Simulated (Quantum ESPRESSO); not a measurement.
# 1T-PbI2, 1 layer: a series in biaxial strain, part 2 of 7

What law, if any, do the results for 1T-PbI2, 1 layer follow against biaxial strain?

Quantum ESPRESSO 7.5; plane-wave DFT, PBE, GBRV ultrasoft pseudopotentials.

So far. Step 2 (Variable-cell relaxation of the reference):  The last row is no step: it is a fresh SCF in the final cell with a new plane-wave basis, -0 meV from the row before.

### 3. Relaxation with pw.x, -4 %

m0.relax.in reads:

```
&control
  prefix = 'm0.relax'
  outdir = './out'
  pseudo_dir = './pseudo'
  nstep = 40
  forc_conv_thr = 0.0003
  calculation = 'relax'
  tstress = .true.
/
&system
  ibrav = 0
  nat = 3
  ntyp = 2
  ecutwfc = 50
  ecutrho = 250
  occupations = 'smearing'
  smearing = 'fd'
  degauss = 0.002
/
&electrons
  conv_thr = 1e-09
  mixing_beta = 0.4
  electron_maxstep = 120
  mixing_mode = 'plain'
/
&ions
/
ATOMIC_SPECIES
  I   126.9045  i_pbe_v1.uspp.F.UPF
  Pb  207.2000  pb_pbe_v1.uspp.F.UPF
CELL_PARAMETERS angstrom
  4.47883274784000 0.00000000000000 0.00000000000000
  -2.23941637344000 3.87878293824000 0.00000000000000
  0.00000000000000 0.00000000000000 16.78885438200000
ATOMIC_POSITIONS crystal
  I   0.666666666700 0.333333333300 0.389090456800
  Pb  0.000000000000 0.000000000000 0.500000000000
  I   0.333333333300 0.666666666700 0.610909543200
K_POINTS automatic
  6 6 1 0 0 0
```

Run with:

```
$ OMP_NUM_THREADS=1 mpirun -n 4 pw.x -nk 2 -in m0.relax.in > m0.relax.out
```

Log:

```text
[banner, memory and clock lines left out]
Program PWSCF v.7.5 starts
[citation notice left out]

[...]
Message from routine setup:
[...]
bravais-lattice index     =            0
     lattice parameter (alat)  =       8.4638  a.u.
     unit-cell volume          =    1968.2397 (a.u.)^3
     number of atoms/cell      =            3
     number of atomic types    =            2
     number of electrons       =        28.00
     number of Kohn-Sham states=           18
     kinetic-energy cutoff     =      50.0000  Ry
     charge density cutoff     =     250.0000  Ry
     scf convergence threshold =      1.0E-09
     mixing beta               =       0.4000
     number of iterations used =            8  plain     mixing
     energy convergence thresh.=      1.0E-04
     force convergence thresh. =      3.0E-04
     Exchange-correlation= SLA  PW   PBE  PBE
                           (   1   4   3   4   0   0   0)
     nstep                     =           40

[...]
PseudoPot. # 1 for I  read from file:
     ./pseudo/i_pbe_v1.uspp.F.UPF
     Pseudo is Ultrasoft + core correction, Zval =  7.0
     Generated by new atomic code, or converted to UPF format
     Using radial grid of  893 points,  6 beta functions with:
                l(1) =   0
                l(2) =   0
                l(3) =   1
                l(4) =   1
                l(5) =   2
                l(6) =   2
     Q(r) pseudized with  8 coefficients,  rinner =    1.500   1.500   1.500
                                                       1.500   1.500

     PseudoPot. # 2 for Pb read from file:
     ./pseudo/pb_pbe_v1.uspp.F.UPF
     Pseudo is Ultrasoft + core correction, Zval = 14.0
     Generated by new atomic code, or converted to UPF format
     Using radial grid of  899 points,  6 beta functions with:
                l(1) =   0
                l(2) =   0
                l(3) =   1
                l(4) =   1
                l(5) =   2
                l(6) =   2
     Q(r) pseudized with  6 coefficients,  rinner =    1.000   1.000   1.000
                                                       1.000   1.000

     atomic species   valence    mass     pseudopotential
     I                 7.00   126.90450     I ( 1.00)
     Pb               14.00   207.20000     Pb( 1.00)

     12 Sym. Ops., with inversion, found

[...]
number of k points=     7  Fermi-Dirac smearing, width (Ry)=  0.0020
[...]
Dense  grid:   131463 G-vectors     FFT dimensions: (  45,  45, 160)

     Smooth grid:    93785 G-vectors     FFT dimensions: (  40,  40, 144)

     Check: negative core charge=   -0.000002

     Initial potential from superposition of free atoms

     starting charge      27.9974, renormalised to      28.0000

     negative rho (up, down):  1.824E-02 0.000E+00
     Starting wfcs are   17 randomized atomic wfcs +    1 random wfcs

     per-process dynamical memory:    53.1 Mb

     Self-consistent Calculation

     iteration #  1     ecut=    50.00 Ry     beta= 0.40
     Davidson diagonalization with overlap
     ethr =  1.00E-02,  avg # of iterations =  5.0

     Threshold (ethr) on eigenvalues was too large:
     Diagonalizing with lowered threshold

     Davidson diagonalization with overlap
     ethr =  1.86E-04,  avg # of iterations =  5.4

     negative rho (up, down):  1.755E-02 0.000E+00

     total energy              =    -295.59020084 Ry
     estimated scf accuracy    <       0.04954609 Ry

     iteration #  2     ecut=    50.00 Ry     beta= 0.40
[...]
negative rho (up, down):  1.750E-02 0.000E+00

[...]
total energy              =    -295.59994705 Ry
     estimated scf accuracy    <       0.00852542 Ry

     iteration #  3     ecut=    50.00 Ry     beta= 0.40
[...]
negative rho (up, down):  1.735E-02 0.000E+00

[...]
total energy              =    -295.60146993 Ry
     estimated scf accuracy    <       0.00136966 Ry

     iteration #  4     ecut=    50.00 Ry     beta= 0.40
[...]
negative rho (up, down):  1.727E-02 0.000E+00

[...]
total energy              =    -295.60164176 Ry
     estimated scf accuracy    <       0.00020234 Ry

     iteration #  5     ecut=    50.00 Ry     beta= 0.40
[...]
negative rho (up, down):  1.737E-02 0.000E+00

[...]
total energy              =    -295.60169918 Ry
     estimated scf accuracy    <       0.00000754 Ry

     iteration #  6     ecut=    50.00 Ry     beta= 0.40
[...]
negative rho (up, down):  1.749E-02 0.000E+00

[...]
total energy              =    -295.60170406 Ry
     estimated scf accuracy    <       0.00000190 Ry

     iteration #  7     ecut=    50.00 Ry     beta= 0.40
[...]
negative rho (up, down):  1.749E-02 0.000E+00

[...]
total energy              =    -295.60170457 Ry
     estimated scf accuracy    <       0.00000006 Ry

     iteration #  8     ecut=    50.00 Ry     beta= 0.40
[...]
negative rho (up, down):  1.749E-02 0.000E+00

[...]
total energy              =    -295.60170461 Ry
     estimated scf accuracy    <          9.8E-09 Ry

     iteration #  9     ecut=    50.00 Ry     beta= 0.40
[...]
negative rho (up, down):  1.749E-02 0.000E+00

[...]
total energy              =    -295.60170462 Ry
     estimated scf accuracy    <          1.2E-09 Ry

     iteration # 10     ecut=    50.00 Ry     beta= 0.40
[...]
negative rho (up, down):  1.749E-02 0.000E+00

[...]
End of self-consistent calculation

          k = 0.0000 0.0000 0.0000 ( 11831 PWs)   bands (ev):

   -17.8699 -17.8699 -17.8496 -17.8432 -17.8432 -14.0119 -13.4230  -8.5838
    -3.2030  -2.8142  -2.8142  -2.5516  -2.5516  -2.3195   0.6262   1.5975
     1.5975   3.4405

          k = 0.0000 0.1925 0.0000 ( 11795 PWs)   bands (ev):

   -17.8811 -17.8653 -17.8477 -17.8446 -17.8421 -13.8808 -13.3447  -8.6995
    -3.7366  -3.2690  -3.1385  -3.0395  -2.5396  -1.9401   1.1351   1.7360
     1.8526   3.8161

[...]
the Fermi energy is    -0.4212 ev

!    total energy              =    -295.60170462 Ry
     estimated scf accuracy    <          1.8E-10 Ry
     smearing contrib. (-TS)   =       0.00000000 Ry
     internal energy E=F+TS    =    -295.60170462 Ry

     The total energy is F=E-TS. E is the sum of the following terms:
     one-electron contribution =    -465.07160884 Ry
     hartree contribution      =     240.94630456 Ry
     xc contribution           =    -160.20221130 Ry
     ewald contribution        =      88.72581096 Ry

     convergence has been achieved in  10 iterations

     negative rho (up, down):  1.749E-02 0.000E+00

     Forces acting on atoms (cartesian axes, Ry/au):

     atom    1 type  1   force =    -0.00000000    0.00000000   -0.01542010
     atom    2 type  2   force =     0.00000000    0.00000000    0.00000000
     atom    3 type  1   force =     0.00000000   -0.00000000    0.01542010

     Total force =     0.021807     Total SCF correction =     0.000006

     Computing stress (Cartesian axis) and pressure

     negative rho (up, down):  1.749E-02 0.000E+00
          total   stress  (Ry/bohr**3)                   (kbar)     P=        9.73
   0.00007189  -0.00000000  -0.00000000           10.58       -0.00       -0.00
  -0.00000000   0.00007189  -0.00000000           -0.00       10.58       -0.00
  -0.00000000  -0.00000000   0.00005472           -0.00       -0.00        8.05

     BFGS Geometry Optimization
     Energy error            =      4.8E-04 Ry
     Gradient error          =      1.5E-02 Ry/Bohr

     number of scf cycles    =   1
     number of bfgs steps    =   0

     energy             new  =    -295.6017046202 Ry

     new trust radius        =       0.0154200959 bohr
     new conv_thr            =       0.0000000010 Ry

ATOMIC_POSITIONS (crystal)
I                0.6666666667        0.3333333333        0.3886044222
Pb               0.0000000000        0.0000000000        0.5000000000
I                0.3333333333        0.6666666667        0.6113955778

[...]
NEW-OLD atomic charge density approx. for the potential

     Check: negative core charge=   -0.000002

     negative rho (up, down):  1.748E-02 0.000E+00

     per-process dynamical memory:    77.2 Mb

[...]
!    total energy              =    -295.60216042 Ry
[...]
Total force =     0.019988     Total SCF correction =     0.000060
[...]
number of bfgs steps    =   1
[...]
energy             new  =    -295.6021604159 Ry
[...]
WARNING: bfgs curvature condition failed, Theta= 0.873
     new trust radius        =       0.0169621055 bohr
[...]
!    total energy              =    -295.60261605 Ry
[...]
Total force =     0.017998     Total SCF correction =     0.000016
[...]
number of bfgs steps    =   2
[...]
energy             new  =    -295.6026160452 Ry
[...]
new trust radius        =       0.0254431583 bohr
[...]
!    total energy              =    -295.60321001 Ry
[...]
Total force =     0.015021     Total SCF correction =     0.000004
[...]
number of bfgs steps    =   3
[...]
energy             new  =    -295.6032100133 Ry
[...]
new trust radius        =       0.0381647374 bohr
[...]
!    total energy              =    -295.60390133 Ry
[...]
Total force =     0.010607     Total SCF correction =     0.000002
[...]
number of bfgs steps    =   4
[...]
energy             new  =    -295.6039013311 Ry
[...]
new trust radius        =       0.0572471061 bohr
[...]
!    total energy              =    -295.60450051 Ry
[...]
Total force =     0.004250     Total SCF correction =     0.000012
[...]
number of bfgs steps    =   5
[...]
energy             new  =    -295.6045005092 Ry
[...]
new trust radius        =       0.0382727654 bohr
[...]
!    total energy              =    -295.60461890 Ry
[...]
Total force =     0.000143     Total SCF correction =     0.000005
[...]
number of bfgs steps    =   6
[...]
energy             new  =    -295.6046188976 Ry
[...]
new trust radius        =       0.0013296798 bohr
[...]
Self-consistent Calculation

     iteration #  1     ecut=    50.00 Ry     beta= 0.40
     Davidson diagonalization with overlap
     ethr =  1.00E-06,  avg # of iterations =  2.0

     Threshold (ethr) on eigenvalues was too large:
     Diagonalizing with lowered threshold

     Davidson diagonalization with overlap
     ethr =  1.25E-10,  avg # of iterations =  4.7

     negative rho (up, down):  1.729E-02 0.000E+00

     total energy              =    -295.60461901 Ry
     estimated scf accuracy    <       0.00000008 Ry

[...]
iteration #  5     ecut=    50.00 Ry     beta= 0.40
[...]
negative rho (up, down):  1.729E-02 0.000E+00

[...]
End of self-consistent calculation

          k = 0.0000 0.0000 0.0000 ( 11831 PWs)   bands (ev):

   -17.9860 -17.9860 -17.9623 -17.9588 -17.9588 -13.8480 -13.3694  -8.7576
    -3.3033  -2.6765  -2.6765  -2.4502  -2.4502  -2.3284   0.7009   1.5775
     1.5775   3.4481

          k = 0.0000 0.1925 0.0000 ( 11795 PWs)   bands (ev):

   -17.9921 -17.9802 -17.9643 -17.9593 -17.9586 -13.7275 -13.2960  -8.8285
    -3.5859  -3.3113  -2.9987  -2.9662  -2.4671  -1.9925   1.1294   1.6407
     1.7654   3.8196

[...]
the Fermi energy is    -0.3356 ev

!    total energy              =    -295.60461904 Ry
     estimated scf accuracy    <          6.3E-12 Ry
     smearing contrib. (-TS)   =       0.00000000 Ry
     internal energy E=F+TS    =    -295.60461904 Ry

     The total energy is F=E-TS. E is the sum of the following terms:
     one-electron contribution =    -450.90840419 Ry
     hartree contribution      =     233.81622153 Ry
     xc contribution           =    -160.14382067 Ry
     ewald contribution        =      81.63138429 Ry

     convergence has been achieved in   5 iterations

     negative rho (up, down):  1.729E-02 0.000E+00

     Forces acting on atoms (cartesian axes, Ry/au):

     atom    1 type  1   force =     0.00000000    0.00000000   -0.00000085
     atom    2 type  2   force =     0.00000000   -0.00000000    0.00000000
     atom    3 type  1   force =    -0.00000000   -0.00000000    0.00000085

     Total force =     0.000001     Total SCF correction =     0.000004
     SCF correction compared to forces is large: reduce conv_thr to get better values

     Computing stress (Cartesian axis) and pressure

     negative rho (up, down):  1.729E-02 0.000E+00
          total   stress  (Ry/bohr**3)                   (kbar)     P=        3.31
   0.00003401  -0.00000000   0.00000000            5.00       -0.00        0.00
  -0.00000000   0.00003401   0.00000000           -0.00        5.00        0.00
   0.00000000   0.00000000  -0.00000045            0.00        0.00       -0.07

     Energy error            =      1.4E-07 Ry
     Gradient error          =      8.5E-07 Ry/Bohr

     bfgs converged in   8 scf cycles and   7 bfgs steps
     (criteria: energy <  1.0E-04 Ry, force <  3.0E-04 Ry/Bohr)

     End of BFGS Geometry Optimization

     Final energy             =    -295.6046190354 Ry

     File ./out/m0.relax.bfgs deleted, as requested
Begin final coordinates

ATOMIC_POSITIONS (crystal)
I                0.6666666667        0.3333333333        0.3830122370
Pb               0.0000000000       -0.0000000000        0.5000000000
I                0.3333333333        0.6666666667        0.6169877630
End final coordinates

[...]
```

Elapsed: 91 s, on 4 MPI ranks of AMD EPYC 7R13 (Zen 3), shared host; peak memory 0.76 GiB.

Step by step:

| step | energy less that of the first step (eV) | largest force (eV/Å) |
| --- | --- | --- |
| 1 | 0.0000 | 0.3965 |
| 2 | -0.0062 | 0.3634 |
| 3 | -0.0124 | 0.3272 |
| 4 | -0.0205 | 0.2731 |
| 5 | -0.0299 | 0.1928 |
| 6 | -0.0380 | 0.0773 |
| 7 | -0.0397 | 0.0026 |
| 8 | -0.0397 | 0.0000 |

The atoms that moved most (Å):

```csv
atom,dx,dy,dz,length
I1,0.000,0.000,-0.102,0.102
I3,0.000,0.000,0.102,0.102
```

Final coordinates:

```cif
data_structure
_symmetry_space_group_name_H-M 'P 1'
_symmetry_Int_Tables_number 1
_cell_length_a 4.4788
_cell_length_b 4.4788
_cell_length_c 16.7889
_cell_angle_alpha 90.000
_cell_angle_beta 90.000
_cell_angle_gamma 120.000
_cell_volume 291.66
loop_
_atom_site_label
_atom_site_type_symbol
_atom_site_fract_x
_atom_site_fract_y
_atom_site_fract_z
_atom_site_occupancy
I1 I 0.66667 0.33333 0.38301 1
Pb2 Pb 0.00000 0.00000 0.50000 1
I3 I 0.33333 0.66667 0.61699 1
```

The relaxation lowers the energy by 13 meV an atom.

This step gave:

- free energy: -4021.9057 eV
- Fermi energy: -0.3356 eV

(Part 2 of 7 ends here.)

[Logs are printed without paths, hosts, clocks, repeated set-up lines and the standing remarks that a program may print on its own settings, such as how far it seeks lower states.]

[Hosts, paths, dates, database ids (printed as entryN), source tags and the programs' standing remarks are cut or masked in the printed files.]

[Maps of the electrostatic potential energy from the unnamed code leave out the sawtooth potential of an applied field or a dipole correction, so their vacuum need not be flat; planar profiles and work functions include it.]
